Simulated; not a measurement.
**Cu: what the functional changes**

Aim: hold the geometry of Cu and change the functional (LDA, PBEsol, r²SCAN), with LAPW and PAW, to see how pressure and electronic structure move.

Computed with an electronic-structure code (DFT, scalar-relativistic, functionals as named in each step, unless a step's input says otherwise).

1 further run of the same task is left out (set aside as unsound or not needed).

## Step 1: The starting structure

Symmetry: P6_3/mmc, No. 194, hexagonal system. Conventional cell: a = 2.557 Å, b = 2.557 Å, c = 4.228 Å, α = 90.00°, β = 90.00°, γ = 120.00°. Cu (site symmetry -6m2) is surrounded by 12 Cu at 2.56 to 2.58 Å.

As a file:

```xyz
2
Lattice="2.5566 0.0000 0.0000 -1.2783 2.2141 0.0000 0.0000 0.0000 4.2280" Properties=species:S:1:pos:R:3 pbc="T T T"
Cu    0.0000    1.4761    1.0570
Cu    1.2783    0.7380    3.1710
```

Atoms are numbered in the order of the input: Cu1, Cu2.

## Step 2: LDA, LAPW

Contents of input.yaml:

```yaml
crystal:
  lattice:
    - [2.5566345214, 0.0, 0.0]
    - [-1.2783172607, 2.2141104438, 0.0]
    - [0.0, 0.0, 4.227951771]
  atoms:
    - { symbol: Cu, position: [0.3333333333, 0.6666666667, 0.25] }
    - { symbol: Cu, position: [0.6666666667, 0.3333333333, 0.75] }
kpoints:
  mp_grid: { grid: [17, 17, 9] }
  band_path:
    path:
      - [0.0, 0.0, 0.0]
      - [0.5, 0.0, 0.0]
      - [0.3333333333, 0.3333333333, 0.0]
      - [0.0, 0.0, 0.0]
      - [0.0, 0.0, 0.5]
      - [0.5, 0.0, 0.5]
      - [0.3333333333, 0.3333333333, 0.5]
      - [0.0, 0.0, 0.5]
      - [0.5, 0.0, 0.5]
    npoints: 5
scf:
  occupations: { method: fermi_dirac, width: 0.03 }
hamiltonian:
  xc: lda
  pseudopotentials: { kind: all_electron, lapw: { basis_error: 0.00025 } }
output:
  forces: true
  stress: true
  eigenvalues: true
```

Standard output, cut to the lines that bear on the results:

```text
LAPW: plane waves up to 9.455 Å⁻¹, error target 2.5e-4 eV per atom; small_component_spin mean_spin; Cu in spheres of 1.278 Å, 19 of its electrons in bands, Dirac shells []
[...]
Pseudopotentials: kind: all_electron
Pseudopotential: Cu, LAPW, valence charge 19, Koelling and Harmon's equation, gaussian nucleus
Functional definition: SPW92
[...]
Crystal: 2 atoms, lattice volume = 23.933 Å³
Basis set: ecut = 340.5782844555608 eV, 337 PW (Γ), exchange–correlation at level 2
Bands: 23, of which v1, the nominal top of the filled ones, is band 19 counted from 1 (18 counted from 0)
Symmetry: 24 space group operations
Space group: P63/mmc (ITA 194), of the structure as read, at distance tolerance 2.9e-5 Å
k-points: 165 of 2601
[...]
SCF iter   1: F=—  HF=-89931.683480 eV  |F-HF|=—  |Δ(HF+E_count)|=         —  Δρ=4.61e-2  dr2=2.39e-1  ethr=6.27e-4  ⟨swp⟩=2.4  Hψ=26648  notcnv=0
[...]
SCF iter   7: F=-89929.746446 eV  HF=-89929.746446 eV  |F-HF|=4.84e-8  |Δ(HF+E_count)|=   2.01e-9  Δρ=1.97e-6  dr2=5.49e-10  ethr=3.90e-10  ⟨swp⟩=2.9  Hψ=12151  notcnv=0
[...]
NSCF: frozen V_eff on 41 k-points
SCF converged after 7 iterations
Free energy (F): -89929.746446 eV
[...]
E sigma→0 (E₀):  -89929.745428 eV
Entropy (-TS):   -0.002035 eV (-1.018 meV/atom)
Fermi energy:    15.919806 eV
[...]
--- Forces (eV/Å), atoms counted from 1 ---
  atom   1  Cu     0.00000000    -0.00000000     0.00000000
  atom   2  Cu    -0.00000000     0.00000000    -0.00000000
[...]
--- Stress (GPa, compression-positive) ---
      -14.089057      -0.000000       0.000000
       -0.000000     -14.089057      -0.000000
        0.000000      -0.000000     -13.728789
  P = ⅓ Tr σ = -13.9690 GPa (-139.690 kbar)
--- Band table (eV; the first three rows and the last of 165) ---
  k-point 0: bands = ["-95.8107", "-95.7979", "-53.6663", "-53.5907", "-53.5907", "-53.5760", "-53.5760", "-53.5654", "6.5829", "10.8039", "12.8434", "12.9466", "12.9466", "13.1426", "13.1426", "13.4781", "13.4781", "14.1911", "14.1911", "14.8067", "19.3569", "37.4323", "37.5327"]
[...]
```

Run time: 41 s. Hardware: 1 thread, shared host.

Read from it: pressure -13.97 GPa; no gap.

## Step 3: LDA, PAW

Changes to input.yaml since step 2:

```diff
@@ -26,3 +26,3 @@
   xc: lda
-  pseudopotentials: { kind: all_electron, lapw: { basis_error: 0.00025 } }
+  pseudopotentials: { kind: paw }
 output:
@@ -31 +31,2 @@
   eigenvalues: true
+  efg: { contact_densities: true }
```

Standard output, cut to the lines that bear on the results:

```text
[...]
Pseudopotentials: kind: paw
Pseudopotential: Cu, paw, valence charge 19, recommended cutoff 420 eV (normal)
[... 1 set-up line as earlier in the session ...]
[...]
Crystal: 2 atoms, lattice volume = 23.933 Å³
Basis set: ecut = 420 eV, 465 PW (Γ)
Bands: 23, of which v1, the nominal top of the filled ones, is band 19 counted from 1 (18 counted from 0)
[... 2 set-up lines as earlier in the session ...]
k-points: 165 of 2601
[...]
SCF iter   1: F=—  HF=-13111.339263 eV  |F-HF|=—  |Δ(HF+E_count)|=         —  Δρ=2.47e-2  dr2=6.64e-2  ethr=1.77e-3  ⟨swp⟩=5.3  Hψ=14508  notcnv=0
[...]
SCF iter   6: F=-13111.323149 eV  HF=-13111.323149 eV  |F-HF|=1.60e-10  |Δ(HF+E_count)|=   1.54e-8  Δρ=9.88e-7  dr2=9.35e-11  ethr=5.20e-11  ⟨swp⟩=2.7  Hψ=14483  notcnv=0
[...]
NSCF: frozen V_eff on 41 k-points
SCF converged after 6 iterations
Free energy (F): -13111.323149 eV
[...]
E sigma→0 (E₀):  -13111.322130 eV
Entropy (-TS):   -0.002038 eV (-1.019 meV/atom)
Fermi energy:    16.074558 eV
[...]
--- Forces (eV/Å), atoms counted from 1 ---
  atom   1  Cu     0.00000000    -0.00000000     0.00000000
  atom   2  Cu    -0.00000000     0.00000000    -0.00000000
[...]
--- Stress (GPa, compression-positive) ---
      -14.057998       0.000000       0.000000
        0.000000     -14.057998      -0.000000
        0.000000      -0.000000     -13.702678
  P = ⅓ Tr σ = -13.9396 GPa (-139.396 kbar)
--- PAW observables at the nuclei: V_zz in 10²¹ V/m², potentials from the cell's mean, atoms counted from 1 ---
  atom   1  Cu V_zz =    -0.325537   η = 0.0000   by run symmetry: allowed
            electrostatic potential = -3760.986969 V   contact ρ = 146779.899697 e/Å³
  atom   2  Cu V_zz =    -0.325537   η = 0.0000   by run symmetry: allowed
            electrostatic potential = -3760.986969 V   contact ρ = 146779.899697 e/Å³
--- Band table (eV; the first three rows and the last of 165) ---
[... band rows left out ...]
[...]
```

It took 5.2 s on 1 thread, shared host.

Result: pressure -13.94 GPa; no gap; Vzz Cu1 -0.33 (η = 0.00) (10²¹ V/m²).

## Step 4: PBEsol, LAPW

Changes to input.yaml since step 3:

```diff
@@ -25,4 +25,4 @@
 hamiltonian:
-  xc: lda
-  pseudopotentials: { kind: paw }
+  xc: pbesol
+  pseudopotentials: { kind: all_electron, lapw: { basis_error: 0.00025 } }
 output:
@@ -31,2 +31 @@
   eigenvalues: true
-  efg: { contact_densities: true }
```

Standard output, cut to the lines that bear on the results:

```text
LAPW: plane waves up to 9.453 Å⁻¹, error target 2.5e-4 eV per atom; small_component_spin mean_spin; Cu in spheres of 1.278 Å, 19 of its electrons in bands, Dirac shells []
[...]
[... 2 set-up lines as earlier in the session ...]
Functional definition: PBEsol
[...]
Crystal: 2 atoms, lattice volume = 23.933 Å³
Basis set: ecut = 340.48131607894965 eV, 337 PW (Γ), exchange–correlation at level 2
Bands: 23, of which v1, the nominal top of the filled ones, is band 19 counted from 1 (18 counted from 0)
[... 2 set-up lines as earlier in the session ...]
k-points: 165 of 2601
[...]
SCF iter   1: F=—  HF=-89997.707797 eV  |F-HF|=—  |Δ(HF+E_count)|=         —  Δρ=4.78e-2  dr2=2.59e-1  ethr=6.80e-4  ⟨swp⟩=2.4  Hψ=26596  notcnv=0
[...]
SCF iter   7: F=-89995.746705 eV  HF=-89995.746705 eV  |F-HF|=3.40e-8  |Δ(HF+E_count)|=   9.23e-8  Δρ=1.79e-6  dr2=5.00e-10  ethr=3.01e-10  ⟨swp⟩=3.0  Hψ=12247  notcnv=0
[...]
NSCF: frozen V_eff on 41 k-points
SCF converged after 7 iterations
Free energy (F): -89995.746705 eV
[...]
E sigma→0 (E₀):  -89995.745633 eV
Entropy (-TS):   -0.002144 eV (-1.072 meV/atom)
Fermi energy:    16.164709 eV
[...]
--- Forces (eV/Å), atoms counted from 1 ---
  atom   1  Cu     0.00000000    -0.00000000     0.00000000
  atom   2  Cu     0.00000000     0.00000000    -0.00000000
[...]
--- Stress (GPa, compression-positive) ---
       -8.105206      -0.000000       0.000000
       -0.000000      -8.105206      -0.000000
        0.000000      -0.000000      -8.017728
  P = ⅓ Tr σ = -8.0760 GPa (-80.760 kbar)
--- Band table (eV; the first three rows and the last of 165) ---
[... band rows left out ...]
[...]
```

Run time: 41 s. Hardware: 1 thread, shared host.

In short: pressure -8.08 GPa; no gap.

## Step 5: PBEsol, PAW

Changes to input.yaml since step 4:

```diff
@@ -26,3 +26,3 @@
   xc: pbesol
-  pseudopotentials: { kind: all_electron, lapw: { basis_error: 0.00025 } }
+  pseudopotentials: { kind: paw }
 output:
@@ -31 +31,2 @@
   eigenvalues: true
+  efg: { contact_densities: true }
```

Standard output, cut to the lines that bear on the results:

```text
[...]
[... 3 set-up lines as earlier in the session ...]
[...]
Crystal: 2 atoms, lattice volume = 23.933 Å³
Basis set: ecut = 420 eV, 465 PW (Γ), exchange–correlation on 36×36×60 points (8 copies of the dense FFT grid, shifted against one another)
Bands: 23, of which v1, the nominal top of the filled ones, is band 19 counted from 1 (18 counted from 0)
[... 2 set-up lines as earlier in the session ...]
k-points: 165 of 2601
[...]
SCF iter   1: F=—  HF=-13177.509164 eV  |F-HF|=—  |Δ(HF+E_count)|=         —  Δρ=2.22e-2  dr2=6.22e-2  ethr=1.77e-3  ⟨swp⟩=5.2  Hψ=14479  notcnv=0
[...]
Free energy (F): -13177.495433 eV
[...]
E sigma→0 (E₀):  -13177.494362 eV
Entropy (-TS):   -0.002143 eV (-1.072 meV/atom)
Fermi energy:    16.322430 eV
[...]
--- Forces (eV/Å), atoms counted from 1 ---
  atom   1  Cu     0.00000000    -0.00000000     0.00000000
  atom   2  Cu    -0.00000000     0.00000000    -0.00000000
[...]
--- Stress (GPa, compression-positive) ---
       -8.103500       0.000000       0.000000
        0.000000      -8.103500      -0.000000
        0.000000      -0.000000      -8.022951
  P = ⅓ Tr σ = -8.0767 GPa (-80.767 kbar)
--- PAW observables at the nuclei: V_zz in 10²¹ V/m², potentials from the cell's mean, atoms counted from 1 ---
  atom   1  Cu V_zz =    -0.315636   η = 0.0000   by run symmetry: allowed
            electrostatic potential = -3761.142171 V   contact ρ = 147255.864196 e/Å³
  atom   2  Cu V_zz =    -0.315636   η = 0.0000   by run symmetry: allowed
            electrostatic potential = -3761.142171 V   contact ρ = 147255.864196 e/Å³
--- Band table (eV; the first three rows and the last of 165) ---
[... band rows left out ...]
[...]
```

It took 5.5 s on 1 thread, shared host.

This run gives: pressure -8.08 GPa; no gap; Vzz Cu1 -0.32 (η = 0.00) (10²¹ V/m²).

## Step 6: r²SCAN, LAPW

Changes to input.yaml since step 5:

```diff
@@ -25,4 +25,4 @@
 hamiltonian:
-  xc: pbesol
-  pseudopotentials: { kind: paw }
+  xc: r2scan
+  pseudopotentials: { kind: all_electron, lapw: { basis_error: 0.00025 } }
 output:
@@ -31,2 +31 @@
   eigenvalues: true
-  efg: { contact_densities: true }
```

Standard output, cut to the lines that bear on the results:

```text
LAPW: plane waves up to 9.452 Å⁻¹, error target 2.5e-4 eV per atom; small_component_spin mean_spin; Cu in spheres of 1.278 Å, 19 of its electrons in bands, Dirac shells []
[...]
[... 2 set-up lines as earlier in the session ...]
Functional definition: r2SCAN
[...]
Crystal: 2 atoms, lattice volume = 23.933 Å³
Basis set: ecut = 340.4094467713036 eV, 337 PW (Γ), exchange–correlation at level 3
Bands: 23, of which v1, the nominal top of the filled ones, is band 19 counted from 1 (18 counted from 0)
[... 2 set-up lines as earlier in the session ...]
k-points: 165 of 2601
[...]
SCF iter   1: F=—  HF=-90084.458501 eV  |F-HF|=—  |Δ(HF+E_count)|=         —  Δρ=3.66e-2  dr2=1.53e-1  dr2_τ=4.00e0  ethr=4.01e-4  ⟨swp⟩=2.6  Hψ=26835  notcnv=0
[...]
the basis was enlarged: its passes take 4.1 MiB over the memory plan, 1 of 1 planned eigensolver slots
[...]
SCF iter   7: F=-90083.511771 eV  HF=-90083.511771 eV  |F-HF|=4.08e-8  |Δ(HF+E_count)|=   2.39e-6  Δρ=6.30e-6  dr2=5.73e-9  dr2_τ=1.70e-8  ethr=4.23e-10  ⟨swp⟩=3.6  Hψ=12840  notcnv=0
[...]
NSCF: frozen V_eff on 41 k-points
SCF converged after 7 iterations
Free energy (F): -90083.511771 eV
[...]
E sigma→0 (E₀):  -90083.510763 eV
Entropy (-TS):   -0.002017 eV (-1.008 meV/atom)
Fermi energy:    16.161748 eV
[...]
--- Forces (eV/Å), atoms counted from 1 ---
  atom   1  Cu    -0.00000000    -0.00000000     0.00000000
  atom   2  Cu    -0.00000000     0.00000000    -0.00000000
[...]
--- Stress (GPa, compression-positive) ---
       -6.491808       0.000000       0.000000
        0.000000      -6.491808      -0.000000
        0.000000      -0.000000      -6.352256
  P = ⅓ Tr σ = -6.4453 GPa (-64.453 kbar)
--- Band table (eV; the first three rows and the last of 165) ---
[... band rows left out ...]
[...]
```

Wall time 47 s (1 thread, shared host).

This run gives: pressure -6.45 GPa; no gap.

## Step 7: r²SCAN, PAW

Changes to input.yaml since step 6:

```diff
@@ -26,3 +26,3 @@
   xc: r2scan
-  pseudopotentials: { kind: all_electron, lapw: { basis_error: 0.00025 } }
+  pseudopotentials: { kind: paw }
 output:
@@ -31 +31,2 @@
   eigenvalues: true
+  efg: { contact_densities: true }
```

Standard output, cut to the lines that bear on the results:

```text
[...]
[... 1 set-up line as earlier in the session ...]
Pseudopotential: Cu, paw, valence charge 19, recommended cutoff 500 eV (meta_gga)
[... 1 set-up line as earlier in the session ...]
[...]
Crystal: 2 atoms, lattice volume = 23.933 Å³
Basis set: ecut = 500 eV, 603 PW (Γ), exchange–correlation on 80×80×128 points (64 copies of the dense FFT grid, shifted against one another)
Bands: 23, of which v1, the nominal top of the filled ones, is band 19 counted from 1 (18 counted from 0)
[... 2 set-up lines as earlier in the session ...]
k-points: 165 of 2601
[...]
SCF iter   1: F=—  HF=-13262.473148 eV  |F-HF|=—  |Δ(HF+E_count)|=         —  Δρ=3.98e-2  dr2=2.09e-1  dr2_τ=1.70e-3  ethr=1.77e-3  ⟨swp⟩=5.3  Hψ=14470  notcnv=0
[...]
Free energy (F): -13262.436054 eV
[...]
E sigma→0 (E₀):  -13262.435049 eV
Entropy (-TS):   -0.002011 eV (-1.006 meV/atom)
Fermi energy:    16.315169 eV
[...]
--- Forces (eV/Å), atoms counted from 1 ---
  atom   1  Cu     0.00000000    -0.00000000     0.00000000
  atom   2  Cu    -0.00000000     0.00000000    -0.00000000
[...]
--- Stress (GPa, compression-positive) ---
       -6.450542       0.000000       0.000000
        0.000000      -6.450542      -0.000000
        0.000000      -0.000000      -6.310670
  P = ⅓ Tr σ = -6.4039 GPa (-64.039 kbar)
--- PAW observables at the nuclei: V_zz in 10²¹ V/m², potentials from the cell's mean, atoms counted from 1 ---
  atom   1  Cu V_zz =    -0.338060   η = 0.0000   by run symmetry: allowed
            electrostatic potential = -3762.079299 V   contact ρ = 147422.990860 e/Å³
  atom   2  Cu V_zz =    -0.338060   η = 0.0000   by run symmetry: allowed
            electrostatic potential = -3762.079299 V   contact ρ = 147422.990860 e/Å³
--- Band table (eV; the first three rows and the last of 165) ---
[... band rows left out ...]
[...]
```

It took 13 s on 1 thread, shared host.

Result: pressure -6.40 GPa; no gap; Vzz Cu1 -0.34 (η = 0.00) (10²¹ V/m²).

## Step 8: Functionals side by side

| run | pressure (GPa) | Vzz Cu1 (10²¹ V/m²) | SCF cycles, all passes | time |
| --- | --- | --- | --- | --- |
| LDA, LAPW | -13.97 | – | 7 | 41 s |
| LDA, PAW | -13.94 | -0.33 | 6 | 5.2 s |
| PBEsol, LAPW | -8.08 | – | 7 | 41 s |
| PBEsol, PAW | -8.08 | -0.32 | 6 | 5.5 s |
| r²SCAN, LAPW | -6.45 | – | 7 | 47 s |
| r²SCAN, PAW | -6.40 | -0.34 | 6 | 13 s |

## Step 9: What came out

| quantity | value |
| --- | --- |
| pressure, LDA (LAPW) | -13.97 GPa |
| pressure, PBEsol (LAPW) | -8.08 GPa |
| pressure, r²SCAN (LAPW) | -6.45 GPa |

What this shows: At the same cell the pressure rises in the order LDA (-14.0 GPa) < PBEsol (-8.1 GPa) < r²SCAN (-6.4 GPa) (LAPW): the lower it is, the smaller the cell that the functional wants. Over the pairs set side by side here (LDA, PBEsol, r²SCAN), PAW stays within 0.04 GPa of LAPW.
